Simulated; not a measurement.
All numbers below come from DFT PBE, scalar-relativistic, plane waves, PAW. Settings: cutoff 420 eV, Γ-centred meshes spaced at most about 0.3 Å⁻¹, and about 0.25 Å⁻¹ or finer for metals (2π included), Gaussian smearing. Cells run with spin keep no moment; the others have no spin polarisation.

Each guess is relaxed in cell and atoms at zero pressure, on a coarse mesh first where it starts far from rest and then on a converged one. The steps can't lower the symmetry of the start, but it can rise. Energies are static (0 K, no zero-point motion).

Two unrelaxed guesses for TaMo4:

A.

```xyz
5
Lattice="4.6499 0.0000 0.0000 0.0000 4.6499 0.0000 0.0000 0.0000 4.6499" Properties=species:S:1:pos:R:3 pbc="T T T"
Ta    2.3250    2.3250    2.3250
Mo    0.0000    2.3250    2.3250
Mo    2.3250    0.0000    2.3250
Mo    2.3250    2.3250    0.0000
Mo    0.0000    0.0000    0.0000
```

B.

```xyz
5
Lattice="4.9518 0.0000 0.0000 0.0000 4.9518 0.0000 0.0000 0.0000 4.2668" Properties=species:S:1:pos:R:3 pbc="T T T"
Ta    0.0000    0.0000    2.1334
Mo    1.2678    2.4759    2.1334
Mo    3.6840    2.4759    2.1334
Mo    2.4759    3.6840    2.1334
Mo    2.4759    1.2678    2.1334
```

Task: Do they relax into the same structure? If not, which is lower?

Result: No. B ends lower, by 0.88 eV/atom. A: Pm-3m at 20.1 Å³/atom → Pm-3m at 20.5 Å³/atom; B: P4/mmm at 20.9 Å³/atom → P4/mmm at 18.7 Å³/atom. Counting all near atoms (those within 1.25 times the shortest distance at each site; a plus sign parts nearer from farther groups; a slash parts the counts of unlike sites), the end of A has Ta 6, Mo 2/12+8 and the end of B has Ta 2+8, Mo 5. End of A. Conventional cell: a = 4.679 Å. Ta has 6 Mo at 2.34 Å; Mo on a site of symmetry 4/mmm has 2 Ta at 2.34 Å and 12 Mo at 3.31 Å; around Mo on a site of symmetry m-3m lie 12 Mo at 3.31 Å. End of B. Conventional cell: a = 5.944 Å, c = 2.639 Å. Ta is surrounded by 2 Ta at 2.64 Å and 8 Mo at 3.20 Å; around Mo lie 1 Mo at 2.36 Å, 4 Mo at 2.53–2.64 Å and 2 Ta at 3.20 Å.

Cells without such a test can be saddle points. Shaken at random and relaxed again, the end of B falls into a cell with Ta and Mo ordered on bcc sites, space group C2/m (No. 12), 1.26 eV/atom lower and the lowest form computed, so it is a saddle point or a shallow minimum. Even the lowest of the cells shown lies +1.18 eV/atom against the elements. Spin–orbit coupling, which can matter for Ta, is left out. Some candidate types were left out of the draw beforehand, so a known form may be missing.
